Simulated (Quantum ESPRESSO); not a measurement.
# WC (Cmmm) in Quantum ESPRESSO: reference runs

Reference runs on WC: the cell as given and a disturbed copy, then over a range of volumes.

Everything below comes from runs of Quantum ESPRESSO 7.5. Logs are shortened: lines on timing, memory, paths and dates and some standing lists are left out, and cuts for length are marked.

## 1. Starting point

It takes space group Cmmm (No. 65, orthorhombic). Conventional cell: a = 3.281 Å, b = 4.236 Å, c = 4.309 Å, α = 90.00°, β = 90.00°, γ = 90.00°. W (site symmetry mmm) has 4 W at 2.68 Å and 8 C at 2.71 to 3.02 Å as nearest neighbours. C (site symmetry mmm) has 4 C at 2.68 Å and 8 W at 2.71 to 3.02 Å as nearest neighbours.

The cell was built by a generator and needn't be a form met in nature.

## 2. Single point, PBE

Input file pw.in:

```
&CONTROL
  calculation = 'scf'
  prefix = 'pwscf'
  outdir = './tmp'
  pseudo_dir = './pseudo'
  tprnfor = .true.
  tstress = .true.
  disk_io = 'low'
/
&SYSTEM
  ibrav = 0
  nat = 2
  ntyp = 2
  ecutwfc = 55
  ecutrho = 440
  nbnd = 15
  occupations = 'smearing'
  smearing = 'fd'
  degauss = 0.00367493
/
&ELECTRONS
  conv_thr = 4d-10
  electron_maxstep = 120
  mixing_beta = 0.5
/
ATOMIC_SPECIES
W    183.8400 W_pbe_v1.2.uspp.F.UPF
C     12.0110 C.pbe-n-kjpaw_psl.1.0.0.UPF
CELL_PARAMETERS angstrom
   1.6403461100   -2.1180379000    0.0000000000
   1.6403461100    2.1180379000    0.0000000000
   0.0000000000    0.0000000000    4.3094211000
ATOMIC_POSITIONS crystal
W      0.5000000000    0.5000000000    0.5000000000
C      0.0000000000    0.0000000000    0.0000000000
K_POINTS automatic
10 10 6 0 0 0
```

Input file pp_density.in:

```
&INPUTPP
  prefix = 'pwscf'
  outdir = './tmp'
  filplot = 'density.dat'
  plot_num = 0
/
&PLOT
  nfile = 1
  filepp(1) = 'density.dat'
  iflag = 3
  output_format = 6
  fileout = 'density.cube'
/
```

Input file pp_potential.in:

```
&INPUTPP
  prefix = 'pwscf'
  outdir = './tmp'
  filplot = 'potential.dat'
  plot_num = 11
/
&PLOT
  nfile = 1
  filepp(1) = 'potential.dat'
  iflag = 3
  output_format = 6
  fileout = 'potential.cube'
/
```

Potentials or basis: SSSP 1.3 efficiency PBE.

Command:

```bash
$ OMP_NUM_THREADS=1 pw.x -in pw.in > pw.out
$ OMP_NUM_THREADS=1 pp.x -in pp_density.in > pp_density.out
$ OMP_NUM_THREADS=1 pp.x -in pp_potential.in > pp_potential.out
```

pw.out:

```text
This program is part of the open-source Quantum ESPRESSO suite
     for quantum simulation of materials; please cite
         "P. Giannozzi et al., J. Phys.:Condens. Matter 21 395502 (2009);
         "P. Giannozzi et al., J. Phys.:Condens. Matter 29 465901 (2017);
         "P. Giannozzi et al., J. Chem. Phys. 152 154105 (2020);
     in publications or presentations arising from this work. More details at

     file C.pbe-n-kjpaw_psl.1.0.0.UPF: wavefunction(s)  2S 2P renormalized
     Message from routine setup:
     using ibrav=0 with symmetry is DISCOURAGED, use correct ibrav instead

     G-vector sticks info
     --------------------
     sticks:   dense  smooth     PW     G-vecs:    dense   smooth      PW
     Sum         863     425    139                31469    11123    2077

     Using Slab Decomposition

     bravais-lattice index     =            0
     lattice parameter (alat)  =       5.0625  a.u.
     unit-cell volume          =     202.0760 (a.u.)^3
     number of atoms/cell      =            2
     number of atomic types    =            2
     number of electrons       =        18.00
     number of Kohn-Sham states=           15
     kinetic-energy cutoff     =      55.0000  Ry
     charge density cutoff     =     440.0000  Ry
     scf convergence threshold =      4.0E-10
     mixing beta               =       0.5000
     number of iterations used =            8  plain     mixing
     Exchange-correlation= SLA  PW   PBX  PBC
                           (   1   4   3   4   0   0   0)

     celldm(1)=   5.062498  celldm(2)=   0.000000  celldm(3)=   0.000000
     celldm(4)=   0.000000  celldm(5)=   0.000000  celldm(6)=   0.000000

     crystal axes: (cart. coord. in units of alat)
               a(1) = (   0.612307  -0.790620   0.000000 )
               a(2) = (   0.612307   0.790620   0.000000 )
               a(3) = (   0.000000   0.000000   1.608618 )

     reciprocal axes: (cart. coord. in units 2 pi/alat)
               b(1) = (  0.816583 -0.632415  0.000000 )
               b(2) = (  0.816583  0.632415 -0.000000 )
               b(3) = ( -0.000000  0.000000  0.621652 )

     PseudoPot. # 1 for W  read from file:
     W_pbe_v1.2.uspp.F.UPF
     Pseudo is Ultrasoft + core correction, Zval = 14.0
     Generated by new atomic code, or converted to UPF format
     Using radial grid of  923 points,  8 beta functions with:
                l(1) =   0
                l(2) =   0
                l(3) =   0
                l(4) =   1
                l(5) =   1
                l(6) =   2
                l(7) =   2
                l(8) =   3
     Q(r) pseudized with  6 coefficients,  rinner =    1.350   1.350   1.350
                                                       1.350   1.350   1.350
                                                       1.350

     PseudoPot. # 2 for C  read from file:
     C.pbe-n-kjpaw_psl.1.0.0.UPF
     Pseudo is Projector augmented-wave + core cor, Zval =  4.0
     Generated using "atomic" code by A. Dal Corso  v.5.1
     Shape of augmentation charge: PSQ
     Using radial grid of 1073 points,  4 beta functions with:
                l(1) =   0
                l(2) =   0
                l(3) =   1
                l(4) =   1
     Q(r) pseudized with 0 coefficients

     atomic species   valence    mass     pseudopotential
     W                14.00   183.84000     W ( 1.00)
     C                 4.00    12.01100     C ( 1.00)

      8 Sym. Ops., with inversion, found

   Cartesian axes

     site n.     atom                  positions (alat units)
         1        W      tau(   1) = (   0.6123073   0.0000000   0.8043090  )
         2        C      tau(   2) = (   0.0000000   0.0000000   0.0000000  )

     number of k points=   124  Fermi-Dirac smearing, width (Ry)=  0.0037

     Number of k-points >= 100: set verbosity='high' to print them.

     Dense  grid:    31469 G-vectors     FFT dimensions: (  36,  36,  60)

     Smooth grid:    11123 G-vectors     FFT dimensions: (  24,  24,  40)

     Initial potential from superposition of free atoms

     starting charge      17.8996, renormalised to      18.0000

     negative rho (up, down):  6.409E-02 0.000E+00
     Starting wfcs are   17 randomized atomic wfcs

     Self-consistent Calculation

     iteration #  1     ecut=    55.00 Ry     beta= 0.50
     Davidson diagonalization with overlap
     ethr =  1.00E-02,  avg # of iterations =  2.6

     Threshold (ethr) on eigenvalues was too large:
     Diagonalizing with lowered threshold

     Davidson diagonalization with overlap
     ethr =  9.75E-04,  avg # of iterations =  1.0

     negative rho (up, down):  6.537E-02 0.000E+00

     total energy              =    -177.11632273 Ry
     estimated scf accuracy    <       0.17830791 Ry

     iteration #  2     ecut=    55.00 Ry     beta= 0.50
     Davidson diagonalization with overlap
     ethr =  9.91E-04,  avg # of iterations =  2.1

     negative rho (up, down):  6.624E-02 0.000E+00

     total energy              =    -177.09430500 Ry
     estimated scf accuracy    <       0.67578476 Ry

     iteration #  3     ecut=    55.00 Ry     beta= 0.50
     Davidson diagonalization with overlap
     ethr =  9.91E-04,  avg # of iterations =  1.6

     negative rho (up, down):  6.757E-02 0.000E+00

     total energy              =    -177.18210722 Ry
     estimated scf accuracy    <       0.01099676 Ry

     iteration #  4     ecut=    55.00 Ry     beta= 0.50
     Davidson diagonalization with overlap
     ethr =  6.11E-05,  avg # of iterations =  1.8

     negative rho (up, down):  6.816E-02 0.000E+00

     total energy              =    -177.18329171 Ry
     estimated scf accuracy    <       0.00020829 Ry

     iteration #  5     ecut=    55.00 Ry     beta= 0.50
     Davidson diagonalization with overlap
     ethr =  1.16E-06,  avg # of iterations =  3.3

     negative rho (up, down):  6.816E-02 0.000E+00

     total energy              =    -177.18331665 Ry
     estimated scf accuracy    <       0.00001255 Ry

     iteration #  6     ecut=    55.00 Ry     beta= 0.50
     Davidson diagonalization with overlap
     ethr =  6.97E-08,  avg # of iterations =  3.4

     negative rho (up, down):  6.809E-02 0.000E+00

     total energy              =    -177.18331936 Ry
     estimated scf accuracy    <       0.00000048 Ry

     iteration #  7     ecut=    55.00 Ry     beta= 0.50
     Davidson diagonalization with overlap
     ethr =  2.67E-09,  avg # of iterations =  2.4

     negative rho (up, down):  6.802E-02 0.000E+00

     total energy              =    -177.18331944 Ry
     estimated scf accuracy    <       0.00000004 Ry

     iteration #  8     ecut=    55.00 Ry     beta= 0.50
     Davidson diagonalization with overlap
     ethr =  2.38E-10,  avg # of iterations =  2.8

     negative rho (up, down):  6.802E-02 0.000E+00

     total energy              =    -177.18331945 Ry
     estimated scf accuracy    <          3.5E-09 Ry

     iteration #  9     ecut=    55.00 Ry     beta= 0.50
     Davidson diagonalization with overlap
     ethr =  1.93E-11,  avg # of iterations =  2.7

     negative rho (up, down):  6.802E-02 0.000E+00

     total energy              =    -177.18331945 Ry
     estimated scf accuracy    <          4.9E-10 Ry

     iteration # 10     ecut=    55.00 Ry     beta= 0.50
     Davidson diagonalization with overlap
     ethr =  2.71E-12,  avg # of iterations =  1.2

     negative rho (up, down):  6.802E-02 0.000E+00

     End of self-consistent calculation

     Number of k-points >= 100: set verbosity='high' to print the bands.

     the Fermi energy is    13.7351 ev

!    total energy              =    -177.18331945 Ry
     estimated scf accuracy    <          3.2E-11 Ry
     smearing contrib. (-TS)   =      -0.00107516 Ry
     internal energy E=F+TS    =    -177.18224429 Ry

     The total energy is F=E-TS. E is the sum of the following terms:
     one-electron contribution =     -38.32591158 Ry
     hartree contribution      =      26.10647592 Ry
     xc contribution           =     -45.22720535 Ry
     ewald contribution        =    -113.54365502 Ry
     one-center paw contrib.   =      -6.19194826 Ry

     convergence has been achieved in  10 iterations

     negative rho (up, down):  6.802E-02 0.000E+00

     Forces acting on atoms (cartesian axes, Ry/au):

     atom    1 type  1   force =     0.00000000    0.00000000    0.00000000
     atom    2 type  2   force =     0.00000000    0.00000000    0.00000000

     Total force =     0.000000     Total SCF correction =     0.000000

     Computing stress (Cartesian axis) and pressure

     negative rho (up, down):  6.802E-02 0.000E+00
          total   stress  (Ry/bohr**3)                   (kbar)     P=     -321.61
  -0.00239488  -0.00000000   0.00000000         -352.30       -0.00        0.00
   0.00000000  -0.00017216   0.00000000            0.00      -25.33        0.00
   0.00000000   0.00000000  -0.00399178            0.00        0.00     -587.21

=------------------------------------------------------------------------------=
   JOB DONE.
=------------------------------------------------------------------------------=
```

Wall time 37 s (1 thread of Arm Neoverse V2, shared host); peak memory 0.29 GiB.

What came out:

| Property | Result |
| --- | --- |
| Free energy | -2410.7019 eV |
| Pressure | -32.2 GPa |
| Band gap on the k mesh | none (metal or under the smearing width) |

Levels at points of the mesh, in eV from the Fermi level:
| k point | band 7 | band 8 | band 9 | band 10 | band 11 | band 12 |
| --- | --- | --- | --- | --- | --- | --- |
| (0.00, 0.00, 0.00) | -3.41 | -3.21 | 1.83 | 2.07 | 2.11 | 2.67 |
| (0.00, 0.00, -0.50) | -3.38 | -2.67 | 0.21 | 2.05 | 2.59 | 3.68 |
| (0.00, -0.50, 0.00) | -4.80 | -3.70 | 1.86 | 1.88 | 2.59 | 3.49 |
| (0.00, -0.50, -0.50) | -3.93 | -2.49 | -0.67 | 0.23 | 2.21 | 2.37 |
| (-0.50, -0.50, 0.00) | -3.30 | -2.60 | -0.89 | -0.73 | -0.19 | 1.01 |
| (-0.50, -0.50, -0.50) | -5.01 | -2.87 | 0.22 | 1.08 | 2.66 | 3.63 |

Caveat: the pressure on the cell as given is tens of GPa.

## 3. Single point, PBE (atoms moved at random, drawn with an rms of 0.05 Å)

pw.in, as its differences from that of step 2:

```diff
@@ -7,3 +7,3 @@
   tstress = .true.
-  disk_io = 'low'
+  disk_io = 'nowf'
 /
@@ -33,4 +33,4 @@
 ATOMIC_POSITIONS crystal
-W      0.5000000000    0.5000000000    0.5000000000
-C      0.0000000000    0.0000000000    0.0000000000
+W      0.5148190000    0.5227010000    0.4938880000
+C     -0.0034950000    0.0072040000   -0.0096200000
 K_POINTS automatic
```

Potentials or basis: SSSP 1.3 efficiency PBE.

Command:

```bash
$ OMP_NUM_THREADS=1 pw.x -in pw.in > pw.out
```

Run time: 69 s. Hardware: 1 thread of Arm Neoverse V2, shared host; peak memory 0.34 GiB.

Results (log left out):

```yaml
Free_energy: -2410.7081 eV
Pressure: -32.1 GPa
Largest_force: 0.225 eV/Å
Band_gap_on_the_k_mesh: none (metal or under the smearing width)
```

Forces on the atoms (eV/Å):
```
W    0.189 -0.006  0.121
C   -0.189  0.006 -0.121
```

Stress tensor (GPa, compression positive):
```
-35.13   0.00   0.02
  0.00  -2.56   0.00
  0.02   0.00 -58.75
```

Levels at points of the mesh, in eV from the Fermi level:
```tsv
k point	band 6	band 7	band 8	band 9	band 10	band 11	band 12	band 13
(0.00, 0.00, 0.00)	-5.59	-3.41	-3.21	1.82	1.98	2.23	2.67	2.72
(0.00, 0.00, -0.50)	-7.94	-3.38	-2.67	0.22	2.06	2.59	3.67	4.40
(0.00, -0.50, 0.00)	-5.82	-4.80	-3.70	1.86	1.88	2.59	3.49	4.34
(0.00, -0.50, -0.50)	-4.49	-3.93	-2.49	-0.66	0.24	2.21	2.37	2.63
(-0.50, -0.50, 0.00)	-3.75	-3.30	-2.60	-0.92	-0.78	-0.10	1.03	6.07
(-0.50, -0.50, -0.50)	-5.68	-5.01	-2.85	0.21	1.08	2.63	3.64	4.16
(0.50, 0.00, 0.00)	-5.82	-4.80	-3.70	1.86	1.88	2.59	3.49	4.34
(0.50, 0.00, 0.50)	-4.49	-3.93	-2.49	-0.66	0.24	2.21	2.37	2.63
```

Caveat: the cell as given lies far from equilibrium.

## 4. Single point, PBE, 14.07 Å³/atom

pw.in, as its differences from that of step 3:

```diff
@@ -29,8 +29,8 @@
 CELL_PARAMETERS angstrom
-   1.6403461100   -2.1180379000    0.0000000000
-   1.6403461100    2.1180379000    0.0000000000
-   0.0000000000    0.0000000000    4.3094211000
+   1.6068602628   -2.0748005046    0.0000000000
+   1.6068602628    2.0748005046    0.0000000000
+   0.0000000000    0.0000000000    4.2214490462
 ATOMIC_POSITIONS crystal
-W      0.5148190000    0.5227010000    0.4938880000
-C     -0.0034950000    0.0072040000   -0.0096200000
+W      0.5000000000    0.5000000000    0.5000000000
+C      0.0000000000    0.0000000000    0.0000000000
 K_POINTS automatic
```

Command:

```bash
$ OMP_NUM_THREADS=1 pw.x -in pw.in > pw.out
```

Run time: 31 s. Hardware: 1 thread of Arm Neoverse V2, shared host; peak memory 0.27 GiB.

Results (log left out):

```yaml
Free_energy: -2411.0336 eV
Pressure: -26.8 GPa
Band_gap_on_the_k_mesh: none (metal or under the smearing width)
```

## 5. Single point, PBE, 14.37 Å³/atom

pw.in, as its differences from that of step 4:

```diff
@@ -29,5 +29,5 @@
 CELL_PARAMETERS angstrom
-   1.6068602628   -2.0748005046    0.0000000000
-   1.6068602628    2.0748005046    0.0000000000
-   0.0000000000    0.0000000000    4.2214490462
+   1.6181765530   -2.0894122571    0.0000000000
+   1.6181765530    2.0894122571    0.0000000000
+   0.0000000000    0.0000000000    4.2511785401
 ATOMIC_POSITIONS crystal
```

Command:

```bash
$ OMP_NUM_THREADS=1 pw.x -in pw.in > pw.out
```

It took 32 s on 1 thread of Arm Neoverse V2, shared host; peak memory 0.28 GiB.

Results (log left out):

| Property | Result |
| --- | --- |
| Free energy | -2410.9298 eV |
| Pressure | -28.9 GPa |
| Band gap on the k mesh | none (metal or under the smearing width) |

## 6. Single point, PBE, 14.67 Å³/atom

pw.in, as its differences from that of step 5:

```diff
@@ -29,5 +29,5 @@
 CELL_PARAMETERS angstrom
-   1.6181765530   -2.0894122571    0.0000000000
-   1.6181765530    2.0894122571    0.0000000000
-   0.0000000000    0.0000000000    4.2511785401
+   1.6293367440   -2.1038224522    0.0000000000
+   1.6293367440    2.1038224522    0.0000000000
+   0.0000000000    0.0000000000    4.2804979393
 ATOMIC_POSITIONS crystal
```

Potentials or basis: SSSP 1.3 efficiency PBE.

Command:

```bash
$ OMP_NUM_THREADS=1 pw.x -in pw.in > pw.out
```

Run time: 34 s. Hardware: 1 thread of Arm Neoverse V2, shared host; peak memory 0.28 GiB.

The run converged. Its results:

| Quantity | Value |
| --- | --- |
| Free energy | -2410.8190 eV |
| Pressure | -30.6 GPa |
| Band gap on the k mesh | none (metal or under the smearing width) |

Caveat: the cell as given lies far from equilibrium.

## 7. Single point, PBE, 14.97 Å³/atom

pw.in, as its differences from that of step 6:

```diff
@@ -29,5 +29,5 @@
 CELL_PARAMETERS angstrom
-   1.6293367440   -2.1038224522    0.0000000000
-   1.6293367440    2.1038224522    0.0000000000
-   0.0000000000    0.0000000000    4.2804979393
+   1.6403461100   -2.1180379000    0.0000000000
+   1.6403461100    2.1180379000    0.0000000000
+   0.0000000000    0.0000000000    4.3094211000
 ATOMIC_POSITIONS crystal
```

Command:

```bash
$ OMP_NUM_THREADS=1 pw.x -in pw.in > pw.out
```

It took 35 s on 1 thread of Arm Neoverse V2, shared host; peak memory 0.29 GiB.

The run converged. Its results:

```
Free energy            : -2410.7019 eV
Pressure               : -32.2 GPa
Band gap on the k mesh : none (metal or under the smearing width)
```

Caveat: the cell as given lies far from equilibrium.

(Part 1 of 2 ends here.)
